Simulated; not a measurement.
**NaScSe2 (NaFeO2 type): response to moved atoms and strain**

How does NaScSe2 (NaFeO2 type) push back when it is distorted? Each run changes the relaxed cell in one way.

Method: DFT PBE, scalar-relativistic, plane waves, PAW.

3 further runs of the same task are left out: 3 that didn't finish.

## Step 1: The structure to begin with

Symmetry: R-3m, No. 166, trigonal system. Conventional cell: a = 3.941 Å, b = 3.941 Å, c = 20.885 Å, α = 90.00°, β = 90.00°, γ = 120.00°. Around Na (site symmetry -3m) lie 6 Se at 3.01 Å. Sc (site symmetry -3m) has 6 Se at 2.73 Å as nearest neighbours. Around Se (site symmetry 3m) lie 3 Sc at 2.73 Å and 3 Na at 3.01 Å.

Coordinates:

```xyz
4
Lattice="1.9703 1.1376 6.9617 -1.9703 1.1376 6.9617 0.0000 -2.2752 6.9617" Properties=species:S:1:pos:R:3 pbc="T T T"
Na    0.0000    0.0000   10.4426
Sc    0.0000    0.0000    0.0000
Se    0.0000    0.0000    5.4446
Se    0.0000    0.0000   15.4405
```

An earlier run at PBE left this cell at 23.406 Å³/atom and 0.00 GPa (10×10×10 mesh).

The changes: atom 3 (Se) moved 0.2 Å along x; atom 4 (Se) moved 0.05 Å along z; strain e1 = +0.03, atoms carried along; strain e5 = +0.03, atoms carried along; all atoms moved at random (σ = 0.15 Å), cell strained at random (1 %); all atoms moved at random (σ = 0.03 Å), cell strained at random (1 %).

## Step 2: Atom 3 (Se) moved 0.2 Å along x

Contents of input.yaml:

```yaml
crystal:
  lattice:
    - [1.9703425531, 1.1375778034, 6.9617117481]
    - [-1.9703425531, 1.1375778034, 6.9617117481]
    - [0.0, -2.2751556069, 6.9617117481]
  atoms:
    - { symbol: Na, position: [0.5, 0.5, 0.5] }
    - { symbol: Sc, position: [0.0, 0.0, 0.0] }
    - { symbol: Se, position: [0.3114453249, 0.2099401325, 0.2606927287] }
    - { symbol: Se, position: [0.7393072713, 0.7393072713, 0.7393072713] }
basis:
  ecutwfc: 420
  ecutrho_ratio: 4
kpoints:
  mp_grid: { grid: [10, 10, 10] }
hamiltonian:
  xc: pbe
scf:
  occupations: { method: gaussian, width: 0.05 }
output:
  forces: true
  stress: true
  eigenvalues: true
  write_density: true
  write_potential: true
  elf: true
  volumetric_format: npy
```

Command:

```sh
> dft run input.yaml --threads 2 --pin off --max-ram 2662MiB --backend cpu --events-out ev --progress --plain --runs-dir out
```

Log, shortened:

```text
Warning: RAYON_NUM_THREADS=2 ignored (pool sized by the plan → 2); use --threads N
[...]
Pseudopotentials: kind: paw
Pseudopotential: Na, paw, valence charge 9, recommended cutoff 420 eV (normal), Na.paw
Pseudopotential: Sc, paw, valence charge 11, recommended cutoff 420 eV (normal), Sc.paw
Pseudopotential: Se, paw, valence charge 16, recommended cutoff 420 eV (normal), Se.paw
Functional definition: PBE
[...]
Crystal: 4 atoms, lattice volume = 93.625 Å³
Basis set: ecut = 420 eV, 1835 PW (Γ), FFT grids on a1−a2, a2, −a2+a3, exchange–correlation on 54×100×54 points (8 copies of the dense FFT grid, shifted against one another)
Bands: 32, of which v1, the nominal top of the filled ones, is band 26 counted from 1 (25 counted from 0)
Symmetry: 1 space group operations
Space group: P1 (ITA 1), of the structure as read, at distance tolerance 4.5e-5 Å
k-points: 504 of 1000 (time reversal used)
[...]
SCF iter   1: F=—  HF=-14566.679231 eV  |F-HF|=—  |Δ(HF+E_count)|=         —  Δρ=7.06e-4  dr2=3.87e-4  ethr=1.77e-3  ⟨swp⟩=6.0  Hψ=61006  notcnv=0
[...]
SCF iter   6: F=-14566.679447 eV  HF=-14566.679447 eV  |F-HF|=3.05e-8  |Δ(HF+E_count)|=   2.14e-7  Δρ=7.08e-6  dr2=7.64e-8  ethr=1.92e-10  ⟨swp⟩=11.0  Hψ=132899  notcnv=0
[...]
SCF converged after 6 iterations
Free energy (F): -14566.679447 eV
[...]
E sigma→0 (E₀):  -14566.679447 eV
Fermi energy:    7.642055 eV
[...]
--- Forces (eV/Å), atoms counted from 1 ---
  atom   1  Na     0.11579090    -0.02827539    -0.04307373
  atom   2  Sc     0.35613238     0.10825176     0.16939860
  atom   3  Se    -0.68153034    -0.08481250    -0.13462670
  atom   4  Se     0.20960831     0.00483856     0.00829908
[...]
--- Stress (GPa, compression-positive) ---
        0.428065       0.335507       1.553420
        0.335507       0.226759       0.387894
        1.553421       0.387894       0.602918
  P = ⅓ Tr σ = 0.4192 GPa (4.192 kbar)
--- Band table (eV; the first three rows and the last of 504) ---
[...]
```

Run time: 88 s. Hardware: 2 threads of Arm Neoverse V2, shared host; peak memory 1.2 GiB.

This gives: volume 23.406 Å³/atom, pressure 0.42 GPa, gap on the mesh 1.24 eV.

Forces on the atoms, as numbers:

```tsv
atom	x (eV/Å)	y (eV/Å)	z (eV/Å)
Na1	0.116	-0.028	-0.043
Sc2	0.356	0.108	0.169
Se3	-0.682	-0.085	-0.135
Se4	0.210	0.005	0.008
```

Density in a lattice plane of the grid's cell (edges 3.94 and 3.94 Å, at 0.000 of the third edge), which holds Sc.

Ten even steps from ' ' (0.09 e/Å³) to '@' (7.35 e/Å³):
```
@@@@@@##==::                            ..==**%%
%%%%%%**==::                              ..--**
==++++++--::                                ..::
..::::::::..                                    
                                                
                                                
                                                
                                                
                                                
                                                
                                                
                                                
                                                
                                                
                                                
..                                    ..::::::::
==::..                                ::--++++++
%%**--..                              ::==**%%%%
@@%%**==..                            ::==##@@@@
@@@@%%**--..                          ..--**%%@@
```
Columns run along the first of these edges and rows up along the second, over one cell in 24 and 20 even steps from the bottom left corner. Atoms in the plane (fractional): Sc at (0.00, 0.00).

ELF in the same plane.

Ten even steps from '0' (0.00) to '9' (0.76):
```
224798410112222110037985
767898520012232211014799
999998521012333332101369
789987410012444444210125
245553210012445555431101
001111000012345566543210
000000000112344556654321
111111111112234455554322
211222222222223345554432
222233444332222233444332
222234555443222222222222
112234555554322111111111
011234556655432100000000
000123455665432100011110
210012345555532101235554
752101234444432111478999
997310112333332112589999
799741001222221101589876
258974001122221101489742
015896200112221100269851
```
Columns run along the first of these edges and rows up along the second, over one cell in 24 and 20 even steps from the bottom left corner. Atoms in the plane (fractional): Sc at (0.00, 0.00).

Both are smooth fields of the valence electrons: close to the nuclei they are not physical.

Maxima of ELF outside the ion cores: 0.83 in the shell around Se, 0.9 Å from Se; 0.83 beside Se, off the lines to its neighbours, 0.9 Å from Se.

ELF in the plane through atom 2 (Sc) and two of its nearest Se neighbours, 7.2 Å on a side, that atom in the middle and its first bond to the right.

Values, 10 rows by 13 columns:
```
0.07 0.29 0.08 0.07 0.71 0.81 0.80 0.77 0.48 0.07 0.62 0.58 0.07
0.58 0.43 0.51 0.06 0.79 0.68 0.13 0.73 0.71 0.40 0.47 0.49 0.34
0.04 0.19 0.04 0.08 0.64 0.80 0.77 0.77 0.55 0.06 0.37 0.36 0.06
0.53 0.67 0.65 0.31 0.11 0.25 0.29 0.20 0.17 0.56 0.75 0.74 0.43
0.81 0.70 0.72 0.80 0.19 0.70 0.59 0.66 0.32 0.79 0.49 0.65 0.78
0.80 0.40 0.45 0.80 0.24 0.68 0.60 0.68 0.35 0.81 0.51 0.68 0.81
0.66 0.79 0.78 0.58 0.16 0.15 0.21 0.12 0.14 0.58 0.75 0.75 0.57
0.05 0.34 0.34 0.06 0.57 0.77 0.80 0.77 0.41 0.05 0.04 0.17 0.03
0.38 0.49 0.47 0.36 0.77 0.60 0.15 0.77 0.74 0.03 0.53 0.43 0.58
0.07 0.61 0.67 0.08 0.69 0.79 0.77 0.82 0.68 0.05 0.08 0.31 0.08
```
Atoms in the plane (Å from the middle): Se (0.0, 2.7), Se (2.6, 0.0), Sc (2.7, 2.9), Se (-2.7, -0.1), Se (-0.1, -2.9), Sc (0.0, 0.0), Sc (-2.7, -2.9).

## Step 3: Atom 4 (Se) moved 0.05 Å along z

Changes to input.yaml since step 2:

```diff
@@ -8,4 +8,4 @@
     - { symbol: Sc, position: [0.0, 0.0, 0.0] }
-    - { symbol: Se, position: [0.3114453249, 0.2099401325, 0.2606927287] }
-    - { symbol: Se, position: [0.7393072713, 0.7393072713, 0.7393072713] }
+    - { symbol: Se, position: [0.2606927287, 0.2606927287, 0.2606927287] }
+    - { symbol: Se, position: [0.7417013185, 0.7417013185, 0.7417013185] }
 basis:
@@ -23,5 +23 @@
   eigenvalues: true
-  write_density: true
-  write_potential: true
-  elf: true
-  volumetric_format: npy
```

Command:

```sh
> dft run input.yaml --threads 2 --pin off --max-ram 2662MiB --backend cpu --events-out ev --progress --plain --runs-dir out
```

Log, shortened:

```text
Warning: RAYON_NUM_THREADS=2 ignored (pool sized by the plan → 2); use --threads N
[...]
[... 5 set-up lines as earlier in the session ...]
[...]
Crystal: 4 atoms, lattice volume = 93.625 Å³
Basis set: ecut = 420 eV, 1835 PW (Γ), FFT grids on a1−a3, a2−a3, a3, exchange–correlation on 54×54×100 points (8 copies of the dense FFT grid, shifted against one another)
Bands: 32, of which v1, the nominal top of the filled ones, is band 26 counted from 1 (25 counted from 0)
Symmetry: 6 space group operations
Space group: R3m (ITA 160), of the structure as read, at distance tolerance 4.5e-5 Å
k-points: 116 of 1000 (time reversal used)
[...]
SCF iter   1: F=—  HF=-14566.738709 eV  |F-HF|=—  |Δ(HF+E_count)|=         —  Δρ=6.75e-4  dr2=3.90e-4  ethr=1.77e-3  ⟨swp⟩=6.0  Hψ=13805  notcnv=0
[...]
SCF iter   6: F=-14566.738935 eV  HF=-14566.738935 eV  |F-HF|=4.07e-8  |Δ(HF+E_count)|=   2.07e-7  Δρ=7.21e-6  dr2=8.50e-8  ethr=1.92e-10  ⟨swp⟩=2.3  Hψ=13738  notcnv=0
[...]
SCF converged after 6 iterations
Free energy (F): -14566.738935 eV
[...]
E sigma→0 (E₀):  -14566.738935 eV
Fermi energy:    7.633842 eV
[...]
--- Forces (eV/Å), atoms counted from 1 ---
  atom   1  Na     0.00000000    -0.00000000     0.01589731
  atom   2  Sc     0.00000000    -0.00000000     0.20302460
  atom   3  Se     0.00000000    -0.00000000     0.09767888
  atom   4  Se    -0.00000000     0.00000000    -0.31659683
[...]
--- Stress (GPa, compression-positive) ---
       -0.327937       0.000000       0.000000
        0.000000      -0.327937       0.000000
        0.000000       0.000000      -0.637414
  P = ⅓ Tr σ = -0.4311 GPa (-4.311 kbar)
--- Band table (eV; the first three rows and the last of 116) ---
[...]
```

Wall time 12 s (2 threads of Arm Neoverse V2, shared host); peak memory 0.52 GiB.

In short: volume 23.406 Å³/atom, pressure -0.43 GPa, gap on the mesh 1.25 eV.

Forces on the atoms, as numbers:

```tsv
atom	x (eV/Å)	y (eV/Å)	z (eV/Å)
Na1	0.000	0.000	0.016
Sc2	0.000	0.000	0.203
Se3	0.000	0.000	0.098
Se4	0.000	0.000	-0.317
```

## Step 4: Strain e1 = +0.03, atoms carried along

Contents of input.yaml:

```yaml
crystal:
  lattice:
    - [2.0294528297, 1.1375778034, 6.9617117481]
    - [-2.0294528297, 1.1375778034, 6.9617117481]
    - [0.0, -2.2751556069, 6.9617117481]
  atoms:
    - { symbol: Na, position: [0.5, 0.5, 0.5] }
    - { symbol: Sc, position: [0.0, 0.0, 0.0] }
    - { symbol: Se, position: [0.2606927287, 0.2606927287, 0.2606927287] }
    - { symbol: Se, position: [0.7393072713, 0.7393072713, 0.7393072713] }
basis:
  ecutwfc: 420
  ecutrho_ratio: 4
kpoints:
  mp_grid: { grid: [10, 10, 10] }
hamiltonian:
  xc: pbe
scf:
  occupations: { method: gaussian, width: 0.05 }
output:
  forces: true
  stress: true
  eigenvalues: true
```

Command:

```sh
> dft run input.yaml --threads 2 --pin off --max-ram 2662MiB --backend cpu --events-out ev --progress --plain --runs-dir out
```

Log, shortened:

```text
Warning: RAYON_NUM_THREADS=2 ignored (pool sized by the plan → 2); use --threads N
[...]
[... 5 set-up lines as earlier in the session ...]
[...]
Crystal: 4 atoms, lattice volume = 96.433 Å³
Basis set: ecut = 420 eV, 1891 PW (Γ), FFT grids on a1−a3, a2−a3, a3, exchange–correlation on 54×54×100 points (8 copies of the dense FFT grid, shifted against one another)
Bands: 32, of which v1, the nominal top of the filled ones, is band 26 counted from 1 (25 counted from 0)
Symmetry: 4 space group operations
Space group: C2/m (ITA 12), of the structure as read, at distance tolerance 4.6e-5 Å
k-points: 282 of 1000
[...]
SCF iter   1: F=—  HF=-14566.721632 eV  |F-HF|=—  |Δ(HF+E_count)|=         —  Δρ=7.27e-4  dr2=4.65e-4  ethr=1.77e-3  ⟨swp⟩=6.0  Hψ=33707  notcnv=0
[...]
SCF iter   6: F=-14566.721876 eV  HF=-14566.721876 eV  |F-HF|=3.53e-8  |Δ(HF+E_count)|=   2.23e-7  Δρ=5.78e-6  dr2=5.70e-8  ethr=1.92e-10  ⟨swp⟩=4.1  Hψ=31454  notcnv=0
[...]
SCF converged after 6 iterations
Free energy (F): -14566.721876 eV
[...]
E sigma→0 (E₀):  -14566.721876 eV
Fermi energy:    7.329981 eV
[...]
--- Forces (eV/Å), atoms counted from 1 ---
  atom   1  Na     0.00000000     0.00000000     0.00000000
  atom   2  Sc     0.00000000     0.00000000     0.00000000
  atom   3  Se    -0.00000000     0.01780164     0.11784713
  atom   4  Se     0.00000000    -0.01780164    -0.11784713
[...]
--- Stress (GPa, compression-positive) ---
       -2.761042      -0.000000       0.000000
       -0.000000      -0.900102      -0.188239
        0.000000      -0.188239      -0.956797
  P = ⅓ Tr σ = -1.5393 GPa (-15.393 kbar)
--- Band table (eV; the first three rows and the last of 282) ---
[...]
```

Wall time 17 s (2 threads of Arm Neoverse V2, shared host); peak memory 0.81 GiB.

In short: volume 24.108 Å³/atom, pressure -1.54 GPa, gap on the mesh 1.30 eV.

Forces on the atoms, as numbers:

```tsv
atom	x (eV/Å)	y (eV/Å)	z (eV/Å)
Se3	0.000	0.018	0.118
Se4	0.000	-0.018	-0.118
```

## Step 5: Strain e5 = +0.03, atoms carried along

Changes to input.yaml since step 4:

```diff
@@ -2,5 +2,5 @@
   lattice:
-    - [2.0294528297, 1.1375778034, 6.9617117481]
-    - [-2.0294528297, 1.1375778034, 6.9617117481]
-    - [0.0, -2.2751556069, 6.9617117481]
+    - [2.0747682293, 1.1375778034, 6.9912668864]
+    - [-1.8659168769, 1.1375778034, 6.9321566098]
+    - [0.1044256762, -2.2751556069, 6.9617117481]
   atoms:
```

Command:

```sh
> dft run input.yaml --threads 2 --pin off --max-ram 2662MiB --backend cpu --events-out ev --progress --plain --runs-dir out
```

Log:

```text
Warning: RAYON_NUM_THREADS=2 ignored (pool sized by the plan → 2); use --threads N
basis.fft_grid_basis auto: the FFT boxes are laid along the combinations [[1, 0, -1], [0, 1, -1], [0, 1, 0]] of the cell's own vectors, 3.941, 3.941 and 7.268 Å long. The dense box has 27×27×50 points. Along the cell's own vectors, as sized, it would have 50×50×50, 3.43 times as many. basis.fft_grid_basis: typed keeps the cell's own vectors: state it where this run's energies or levels are differenced outside the engine with another run's, or held beside a run that keeps those vectors.
Engine: dft, aarch64-unknown-linux-gnu
[... 5 set-up lines as earlier in the session ...]
  parameter kappa = 0.804
  parameter beta = 0.06672455060314922
  exchange = pbe_x(kappa = kappa, mu = beta*pi^2/3)
  correlation = pbe_c(beta = beta)
Crystal: 4 atoms, lattice volume = 93.604 Å³
Basis set: ecut = 420 eV, 1849 PW (Γ), FFT grids on a1−a3, a2−a3, a2, exchange–correlation on 54×54×100 points (8 copies of the dense FFT grid, shifted against one another)
Bands: 32, of which v1, the nominal top of the filled ones, is band 26 counted from 1 (25 counted from 0)
Symmetry: 2 space group operations
Space group: P-1 (ITA 2), of the structure as read, at distance tolerance 4.5e-5 Å
k-points: 504 of 1000
Non-local potential: Na, projectors of the file, l = 0: 3, l = 1: 2, l = 2: 1
Non-local potential: Sc, projectors of the file, l = 0: 3, l = 1: 2, l = 2: 3, l = 3: 1
Non-local potential: Se, projectors of the file, l = 0: 2, l = 1: 2, l = 2: 3, l = 3: 1
PAW form: soft (Blöchl's): semilocal exchange-correlation on the pseudo side does not see the compensation charge
PAW one-centre angular grid: Na, 110 points (default); XC on 64 Gauss nodes
PAW one-centre angular grid: Sc, 590 points (default); XC on 64 Gauss nodes
PAW one-centre angular grid: Se, 590 points (default); XC on 64 Gauss nodes
Initial density: superposition of atomic densities (neutral atoms: chi_scale 0, normalization atom), corrected by the library's trained network
Initial wavefunctions: pseudopotential atomic-orbital guess
Functional: x = pbe(κ = 0.804, μ = 0.2195149727645171), c = pbe(β = 0.06672455060314922)
SCF iter   1: F=—  HF=-14566.736480 eV  |F-HF|=—  |Δ(HF+E_count)|=         —  Δρ=6.85e-4  dr2=3.68e-4  ethr=1.77e-3  ⟨swp⟩=6.0  Hψ=60993  notcnv=0
preconditioner: auto → Resta (q_TF=auto, 2.474 Å⁻¹)  ε∞=4.9  [insulator: Δε(μ)=1.221 eV  Ē_g=7.803 eV  σ=0.050 eV  W_gap=1.00  n_scr=28 (ndim 8)  ℏωp=15.4 eV  f_vac=0.057  D(μ)=0.00/eV (n_scr^D=0)  ε∞_Penn≈4.9]
SCF iter   2: F=—  HF=-14566.736574 eV  |F-HF|=—  |Δ(HF+E_count)|=   9.40e-5  Δρ=3.60e-4  dr2=9.88e-5  ethr=7.07e-7  ⟨swp⟩=2.0  Hψ=33104  notcnv=0
SCF iter   3: F=—  HF=-14566.736653 eV  |F-HF|=—  |Δ(HF+E_count)|=   7.92e-5  Δρ=1.23e-4  dr2=9.40e-6  ethr=1.90e-7  ⟨swp⟩=2.0  Hψ=27696  notcnv=0
automatic band count: iteration 3 solves 31 bands in place of 32: the levels show a gap, and the empty bands left out lie too high to hold charge; the band table lists the bands solved (type scf.n_extra_bands for more)
SCF iter   4: F=—  HF=-14566.736655 eV  |F-HF|=—  |Δ(HF+E_count)|=   1.93e-6  Δρ=5.99e-5  dr2=3.28e-6  ethr=1.81e-8  ⟨swp⟩=2.0  Hψ=27696  notcnv=0
SCF iter   5: F=—  HF=-14566.736658 eV  |F-HF|=—  |Δ(HF+E_count)|=   2.63e-6  Δρ=1.93e-5  dr2=3.91e-7  ethr=6.30e-9  ⟨swp⟩=2.3  Hψ=22160  notcnv=0
SCF iter   6: F=-14566.736658 eV  HF=-14566.736658 eV  |F-HF|=2.92e-8  |Δ(HF+E_count)|=   1.74e-7  Δρ=6.01e-6  dr2=5.92e-8  ethr=1.92e-10  ⟨swp⟩=4.4  Hψ=58653  notcnv=0
SCF 1 converged in 6 iterations: F = -14566.736658 eV  dr2 = 5.92e-8
SCF converged after 6 iterations
Free energy (F): -14566.736658 eV
Harris-Foulkes:  -14566.736658 eV  (|F-HF|=2.92e-8)
Internal energy: -14566.736658 eV  (E = F + TS)
E sigma→0 (E₀):  -14566.736658 eV
Fermi energy:    7.669978 eV
--- Per-component energies (eV) ---
  E_band       = -1145.142415
  E_kinetic    = 621.472820
  E_local      = -7128.421886  (includes V_loc(G=0)·N_el)
  E_nonlocal   = -997.715215
  E_hartree    = 3226.711419
  E_xc         = -354.700650
  E_vxc        = -379.528002  (∫ρ·V_xc dr)
  E_paw        = -5039.184308  (= ΣΔE_a)
  E_vpaw       = 285.626451  (= ΣTr[D̂ρ^β])
  E_aug_tail   = -0.001212  (compensation charges beyond the density's cutoff)
  E_ewald      = -4894.897626
  E_smearing   = -0.000000  (= −TS)
  E_closure    = -0.000000  (closes the sum)
  Σ components = -14566.736658   (vs F -14566.736658, Δ=0.00e0)
--- Forces (eV/Å), atoms counted from 1 ---
  atom   1  Na     0.00000000     0.00000000     0.00000000
  atom   2  Sc     0.00000000     0.00000000     0.00000000
  atom   3  Se     0.13506000    -0.00441417    -0.00793887
  atom   4  Se    -0.13506000     0.00441417     0.00793887
  max |Σ_I F_I| component: 0.00e0 eV/Å
--- Stress (GPa, compression-positive) ---
        0.075105      -0.268386      -1.166520
       -0.268386       0.029300       0.036342
       -1.166520       0.036342       0.075418
  P = ⅓ Tr σ = 0.0599 GPa (0.599 kbar)
--- Band table (eV; the first three rows and the last of 504) ---
  k-point 0: bands = ["-44.3138", "-42.5667", "-39.3572", "-39.3571", "-39.3531", "-39.3531", "-39.3513", "-39.3513", "-39.3493", "-39.3492", "-39.3470", "-39.3467", "-21.1769", "-21.1431", "-21.1324", "-16.2335", "-16.2291", "-16.2283", "-5.5240", "-4.6923", "3.0421", "5.2830", "5.3415", "6.5695", "6.9649", "7.0555", "8.9211", "8.9576", "9.1560", "10.3382", "10.8669"]
  k-point 1: bands = ["-44.3138", "-42.5665", "-39.3572", "-39.3571", "-39.3531", "-39.3530", "-39.3513", "-39.3513", "-39.3493", "-39.3492", "-39.3470", "-39.3467", "-21.1757", "-21.1467", "-21.1355", "-16.2346", "-16.2301", "-16.2279", "-5.4566", "-4.6790", "3.1532", "5.0490", "5.3270", "6.3897", "6.6472", "6.8231", "8.9558", "9.1275", "9.2355", "10.4587", "10.8393"]
  k-point 2: bands = ["-44.3136", "-42.5657", "-39.3571", "-39.3570", "-39.3532", "-39.3529", "-39.3512", "-39.3512", "-39.3494", "-39.3492", "-39.3469", "-39.3466", "-21.1726", "-21.1589", "-21.1407", "-16.2384", "-16.2320", "-16.2268", "-5.2720", "-4.6439", "3.4601", "4.5764", "5.2998", "5.3552", "6.4390", "6.5460", "8.8476", "9.4475", "9.4604", "10.2492", "10.7716"]
  k-point 503: bands = ["-44.3138", "-42.5668", "-39.3572", "-39.3571", "-39.3531", "-39.3531", "-39.3513", "-39.3513", "-39.3493", "-39.3492", "-39.3470", "-39.3467", "-21.1769", "-21.1431", "-21.1324", "-16.2335", "-16.2291", "-16.2284", "-5.4155", "-4.8401", "3.8488", "5.0335", "5.3165", "5.3818", "6.8838", "6.9541", "8.9310", "8.9660", "9.3088", "10.9601", "11.0596"]
```

Wall time 30 s (2 threads of Arm Neoverse V2, shared host); peak memory 1.2 GiB.

This gives: volume 23.401 Å³/atom, pressure 0.06 GPa, mesh gap 1.23 eV.

Forces on the atoms, as numbers:

```tsv
atom	x (eV/Å)	y (eV/Å)	z (eV/Å)
Se3	0.135	-0.004	-0.008
Se4	-0.135	0.004	0.008
```

(Continued in part 2 of 2.)
